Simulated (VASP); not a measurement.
# InGaN2 (an interface model) in VASP: further runs

The runs below take InGaN2 (an interface model) through electrostatic potential, relaxation of cell and atoms, with PBE.

Program: VASP 6.6.1. These are calculated values, not measurements. Logs are shortened: lines on timing, memory, paths and dates and some standing lists are left out, and cuts for length are marked.

**1. The crystal as given**

The cell holds a interface, 16 atoms: a = 3.370 Å, b = 5.460 Å, c = 11.718 Å, α = 90.00°, β = 90.00°, γ = 90.00°.

**2. Electrostatic potential, PBE**

The input, INCAR:

```
SYSTEM = InGaN2
PREC     = Accurate       ! precision mode
ENCUT    = 520            ! plane-wave cutoff, eV
EDIFF    = 1E-6           ! SCF threshold, eV
ISMEAR   = 0              ! smearing method
SIGMA    = 0.05           ! smearing width, eV
LREAL    = .False.        ! projectors in reciprocal space
LASPH    = .True.         ! aspherical terms in the spheres
NELM     = 60             ! most SCF steps
ALGO     = Normal         ! electronic algorithm
ISIF     = 2              ! what is computed and relaxed
LWAVE    = .False.        ! write WAVECAR
LCHARG   = .True.         ! write CHGCAR
GGA      = PE             ! functional
LVHAR    = .True.       
KPAR     = 8
```

The input, KPOINTS:

```
Automatic mesh
0
Gamma
  8 5 3
  0 0 0
```

The input, POSCAR:

```
InGaN2
1.0
    3.3704729479      0.0000000000      0.0000000000
    0.0000000000      5.4601661756      0.0000000000
    0.0000000000      0.0000000000     11.7177513592
Ga N In
4 8 4
Direct
    0.0000000000      0.0000000000      0.1475712684
    0.5000000000      0.0000000000      0.3689281709
    0.5000000000      0.5000000000      0.0737856342
    0.0000000000      0.5000000000      0.2951425367
    0.0000000000      0.6220000000      0.1475712684
    0.5000000000      0.6220000000      0.3689281709
    0.5000000000      0.1220000000      0.0737856342
    0.0000000000      0.1220000000      0.2951425367
    0.0000000000      0.6220000000      0.6284758701
    0.5000000000      0.6220000000      0.9071189675
    0.5000000000      0.1220000000      0.5355948376
    0.0000000000      0.1220000000      0.8142379350
    0.0000000000      0.0000000000      0.6284758701
    0.5000000000      0.0000000000      0.9071189675
    0.5000000000      0.5000000000      0.5355948376
    0.0000000000      0.5000000000      0.8142379350
```

Potentials or basis: VASP PAW PBE potentials, release 64 (Ga_d, N, In_d).

Launch:

```
$ cat potpaw_PBE.64/Ga_d/POTCAR potpaw_PBE.64/N/POTCAR potpaw_PBE.64/In_d/POTCAR > POTCAR
$ mpirun -np 8 vasp_std > vasp.out
```

OUTCAR:

```text
SYSTEM = InGaN2
   PREC = Accurate
   ENCUT = 520
   EDIFF = 1E-6
   ISMEAR = 0
   LREAL = .False.
   LASPH = .True.
   NELM = 60
   ISIF = 2
   GGA = PE

 ion  position               nearest neighbor table
   1  0.000  0.000  0.148-   8 1.85   7 2.01   7 2.01   5 2.06  14 3.28  14 3.28
   2  0.500  0.000  0.369-   8 2.01   8 2.01  11 2.06   6 2.06  15 3.36  15 3.36
   3  0.500  0.500  0.074-   5 2.01   5 2.01  10 2.06   7 2.06  14 3.36  14 3.36
   4  0.000  0.500  0.295-   5 1.85   6 2.01   6 2.01   8 2.06  15 3.28  15 3.28
   5  0.000  0.622  0.148-   4 1.85   3 2.01   3 2.01   1 2.06
   6  0.500  0.622  0.369-   4 2.01   4 2.01  15 2.06   2 2.06
   7  0.500  0.122  0.074-   1 2.01   1 2.01  14 2.06   3 2.06
   8  0.000  0.122  0.295-   1 1.85   2 2.01   2 2.01   4 2.06
   9  0.000  0.622  0.628-  13 2.06  15 2.11  15 2.11  16 2.28
  10  0.500  0.622  0.907-   3 2.06  14 2.06  16 2.11  16 2.11
  11  0.500  0.122  0.536-   2 2.06  15 2.06  13 2.11  13 2.11
  12  0.000  0.122  0.814-  16 2.06  14 2.11  14 2.11  13 2.28
  13  0.000  0.000  0.628-   9 2.06  11 2.11  11 2.11  12 2.28  15 3.39  15 3.39  15 3.39  15 3.39
                            16 3.49  16 3.49  14 3.67  14 3.67
  14  0.500  0.000  0.907-   7 2.06  10 2.06  12 2.11  12 2.11   1 3.28   1 3.28   3 3.36   3 3.36
                            16 3.39  16 3.39  16 3.39  16 3.39  13 3.67  13 3.67
  15  0.500  0.500  0.536-   6 2.06  11 2.06   9 2.11   9 2.11   4 3.28   4 3.28   2 3.36   2 3.36
                            13 3.39  13 3.39  13 3.39  13 3.39  16 3.67  16 3.67
  16  0.000  0.500  0.814-  12 2.06  10 2.11  10 2.11   9 2.28  14 3.39  14 3.39  14 3.39  14 3.39
                            13 3.49  13 3.49  15 3.67  15 3.67

  LATTYP: Found a simple orthorhombic cell.
 ALAT       =     3.3704729479
 B/A-ratio  =     1.6200000000
 C/A-ratio  =     3.4765896479

  Lattice vectors:

 A1 = (   3.3704729479,   0.0000000000,   0.0000000000)
 A2 = (   0.0000000000,   5.4601661756,   0.0000000000)
 A3 = (   0.0000000000,   0.0000000000,  11.7177513592)

Analysis of symmetry for initial positions (statically):
=====================================================================
 Subroutine PRICEL returns:
 Original cell was already a primitive cell.

 Routine SETGRP: Setting up the symmetry group for a
 simple orthorhombic supercell.

 Subroutine GETGRP returns: Found  4 space group operations
 (whereof  2 operations were pure point group operations)
 out of a pool of  8 trial point group operations.

The static configuration has the point symmetry C_1h.
 The point group associated with its full space group is C_2v.

Analysis of symmetry for dynamics (positions and initial velocities):
=====================================================================
 Subroutine PRICEL returns:
 Original cell was already a primitive cell.

 Routine SETGRP: Setting up the symmetry group for a
 simple orthorhombic supercell.

 Subroutine GETGRP returns: Found  4 space group operations
 (whereof  2 operations were pure point group operations)
 out of a pool of  8 trial point group operations.

The dynamic configuration has the point symmetry C_1h.
 The point group associated with its full space group is C_2v.

 Subroutine INISYM returns: Found  4 space group operations
 (whereof  2 operations are pure point group operations),
 and found     1 'primitive' translations

----------------------------------------------------------------------------------------

                                     Primitive cell

  volume of cell :     215.6458

  direct lattice vectors                    reciprocal lattice vectors
     3.370472948  0.000000000  0.000000000     0.296694267  0.000000000  0.000000000
     0.000000000  5.460166176  0.000000000     0.000000000  0.183144609  0.000000000
     0.000000000  0.000000000 11.717751359     0.000000000  0.000000000  0.085340606

  length of vectors
     3.370472948  5.460166176 11.717751359     0.296694267  0.183144609  0.085340606

  position of ions in fractional coordinates (direct lattice)
     0.000000000  0.000000000  0.147571268
     0.500000000  0.000000000  0.368928171
     0.500000000  0.500000000  0.073785634
     0.000000000  0.500000000  0.295142537
     0.000000000  0.622000000  0.147571268
     0.500000000  0.622000000  0.368928171
[... 8 lines left out ...]
     0.500000000  0.500000000  0.535594838
     0.000000000  0.500000000  0.814237935

  ion indices of the primitive-cell ions
   primitive index   ion index
                 1           1
                 2           2
                 3           3
                 4           4
                 5           5
                 6           6
[... 8 lines left out ...]
                15          15
                16          16

----------------------------------------------------------------------------------------

 KPOINTS: Automatic mesh

Automatic generation of k-mesh.
 Grid dimensions read from file:
 generate k-points for:    8    5    3

 Generating k-lattice:

  Cartesian coordinates                     Fractional coordinates (reciprocal lattice)
     0.037086783  0.000000000  0.000000000     0.125000000  0.000000000  0.000000000
     0.000000000  0.036628922  0.000000000     0.000000000  0.200000000  0.000000000
     0.000000000  0.000000000  0.028446869     0.000000000  0.000000000  0.333333333

  Length of vectors
     0.037086783  0.036628922  0.028446869

  Shift w.r.t. Gamma in fractional coordinates (k-lattice)
     0.000000000  0.000000000  0.000000000

 Subroutine IBZKPT returns following result:
 ===========================================

 Found     30 irreducible k-points:

 Following reciprocal coordinates:
            Coordinates               Weight
  0.000000  0.000000  0.000000      1.000000
  0.125000  0.000000  0.000000      2.000000
  0.250000  0.000000  0.000000      2.000000
  0.375000  0.000000  0.000000      2.000000
  0.500000  0.000000  0.000000      1.000000
  0.000000  0.200000  0.000000      2.000000
[... 16 lines left out ...]
  0.250000  0.200000  0.333333      8.000000
  0.375000  0.200000  0.333333      8.000000
 [... further k-points ...]
   k-points           NKPTS =     30   k-points in BZ     NKDIM =     30   number of bands    NBANDS=     86
   number of dos      NEDOS =    301   number of ions     NIONS =     16
   total plane-waves  NPLWV = 105840
   dimension x,y,z NGX =    28 NGY =   42 NGZ =   90
   dimension x,y,z NGXF=    56 NGYF=   84 NGZF=  180
   ions per type =               4   8   4
   NGX,Y,Z   is equivalent  to a cutoff of  13.81, 12.79, 12.77 a.u.
   NGXF,Y,Z  is equivalent  to a cutoff of  27.62, 25.58, 25.54 a.u.
 SYSTEM =  InGaN2
   PREC   = accura    normal or accurate (medium, high low for compatibility)
   ISTART =      0    job   : 0-new  1-cont  2-samecut
   ICHARG =      2    charge: 1-file 2-atom 10-const
   ISPIN  =      1    spin polarized calculation?
   LNONCOLLINEAR =      F non collinear calculations
   LSORBIT =      F    spin-orbit coupling
   LASPH  =      T    aspherical Exc in radial PAW
   ENCUT  =  520.0 eV  38.22 Ry    6.18 a.u.   6.27 10.15 21.79*2*pi/ulx,y,z
   NELM   =     60;   NELMIN=  2; NELMDL= -5     # of ELM steps
   EDIFF  = 0.1E-05   stopping-criterion for ELM
   LREAL  =      F    real-space projection
   EDIFFG = 0.1E-04   stopping-criterion for IOM
   NSW    =      0    number of steps for IOM
   IBRION =     -1    ionic relax: 0-MD 1-quasi-New 2-CG
   NFREE  =      0    steps in history (QN), initial steepest desc. (CG)
   ISIF   =      2    stress and relaxation
   ISYM   =      2    0-nonsym 1-usesym 2-fastsym
   POTIM  = 0.5000    time-step for ionic-motion
   TEBEG  =    0.0;   TEEND  =   0.0 temperature during run
   PSTRESS=    0.0 pullay stress
   NELECT =     144.0000    total number of electrons
   NUPDOWN=      -1.0000    fix difference up-down
   EMIN   =  10.00;   EMAX   =-10.00  energy-range for DOS
   EFERMI =   0.00;   METHOD = LEGACY
   ISMEAR =     0;   SIGMA  =   0.05  broadening in eV -4-tet -1-fermi 0-gaus
   EFERMI_NEDOS =   21; number of points for ismear=-14 and -15
   IALGO  =     38    algorithm
   IMIX   =      4    mixing-type and parameters
     AMIX     =   0.40;   BMIX     =  1.00
     AMIX_MAG =   1.60;   BMIX_MAG =  1.00
  volume/ion in A,a.u.               =      13.48        90.95
  Fermi-wavevector in a.u.,A,eV,Ry     =   1.430920  2.704047 27.858362  2.047532
  Thomas-Fermi vector in A             =   2.550713
   LORBIT       =      0    0 simple, 1 ext, 2 COOP (PROOUT), +10 PAW based schemes
   GGA     = PE    functional components
   LHFCALC =     F    Hartree Fock is set to
   AEXX    =    0.0000 exact exchange contribution
   IVDW    =     0    specifies the selected vdW correction
   LEPSILON=     F    determine dielectric tensor
   LRPA    =     F    only Hartree local field effects (RPA)
 non-spin polarized calculation
 Gauss-broadening in eV      SIGMA  =   0.05
  energy-cutoff  :      520.00
  volume of cell :      215.65
 maximum number of plane-waves:      5844
 NGX is ok and might be reduce to    28
   NGX = 13   NGY = 21   NGZ = 43

 number of electron     143.9999987 magnetization

 Free energy of the ion-electron system (eV)
  ---------------------------------------------------
  ext. energy  EPLUGINS =         0.00000000
  ---------------------------------------------------
  free energy    TOTEN  =       -89.66833712 eV

  energy without entropy =      -89.66833206  energy(sigma->0) =      -89.66833459

 E-fermi :   6.4558     XC(G=0): -11.1193

 val. band max:        6.3455856605   @ k =   0.0000   0.0000   0.0000
 cond. band min:       6.5626561928   @ k =   0.0000   0.0000   0.0000
 fundamental gap:      0.2170705323
 Fermi energy:         6.4558324306

 k-point     1 :       0.0000    0.0000    0.0000
  band No.  band energies     occupation
      1      -9.7402      2.00000
      2      -9.3444      2.00000
      3      -9.0661      2.00000
      4      -9.0162      2.00000
      5      -8.8687      2.00000
      6      -8.8684      2.00000
[... 2077 lines left out ...]
     83      12.4013      0.00000
     84      12.5975      0.00000

 [... further k-points ...]

 [bands above 84 left out]

------------------------ aborting loop because EDIFF is reached ----------------------------------------

  FORCE on cell =-STRESS in cart. coord.  units (eV):
  Direction    XX          YY          ZZ          XY          YZ          ZX
  --------------------------------------------------------------------------------------
  -------------------------------------------------------------------------------------
  Total        5.8469489      8.9359937      9.5766659      0.0000000      0.0000000      0.0000000
  in kB       43.4409083     66.3914957     71.1514798      0.0000000      0.0000000      0.0000000
  external PRESSURE =      60.3279613 kB  Pullay stress =       0.0000000 kB

 VOLUME and BASIS-vectors are now :
 -----------------------------------------------------------------------------
  energy-cutoff  :      520.00
  volume of cell :      215.65
      direct lattice vectors                 reciprocal lattice vectors
     3.370472948  0.000000000  0.000000000     0.296694267  0.000000000  0.000000000
     0.000000000  5.460166176  0.000000000     0.000000000  0.183144609  0.000000000
     0.000000000  0.000000000 11.717751359     0.000000000  0.000000000  0.085340606

 POSITION                                       TOTAL-FORCE (eV/Angst)
 -----------------------------------------------------------------------------------
      0.00000      0.00000      1.72920         0.000000     -0.507295     -1.404907
      1.68524      0.00000      4.32301         0.000000     -0.175187      1.166553
      1.68524      2.73008      0.86460         0.000000     -0.175187     -1.166553
      0.00000      2.73008      3.45841         0.000000     -0.507295      1.404907
      0.00000      3.39622      1.72920         0.000000      0.665682     -1.716785
      1.68524      3.39622      4.32301         0.000000      0.873289     -1.412229
[... 8 lines left out ...]
      1.68524      2.73008      6.27597         0.000000      0.464241      1.125052
      0.00000      2.73008      9.54104         0.000000      0.753292     -1.088168
 -----------------------------------------------------------------------------------
    total drift:                                0.000000      0.001445     -0.000192

  FREE ENERGIE OF THE ION-ELECTRON SYSTEM (eV)
  ---------------------------------------------------
  free  energy   TOTEN  =       -89.6683371164 eV

  energy  without entropy=      -89.6683320646  energy(sigma->0) =      -89.66833459
```

It took 1.8 min on 8 MPI ranks of Intel Xeon Platinum 8488C (Sapphire Rapids), shared host; peak memory 0.6 GiB.

Results:

* Free energy: -89.6683 eV
* Pressure: 6.0 GPa
* Largest force: 1.845 eV/Å
* Band gap on the k mesh: 0.22 eV, direct

Forces in eV/Å, atoms in the order of the input:
```
Ga   0.000 -0.507 -1.405
Ga   0.000 -0.175  1.167
Ga   0.000 -0.175 -1.167
Ga   0.000 -0.507  1.405
N    0.000  0.666 -1.717
N    0.000  0.873 -1.412
N    0.000  0.873  1.412
N    0.000  0.666  1.717
N    0.000 -0.888  1.246
N    0.000 -1.186  1.414
N    0.000 -1.186 -1.414
N    0.000 -0.888 -1.246
In   0.000  0.753  1.088
In   0.000  0.464 -1.125
In   0.000  0.464  1.125
In   0.000  0.753 -1.088
```

Caveat: spin-orbit coupling is left out, which moves the levels of the heavy elements.

(Continued in part 2 of 2.)
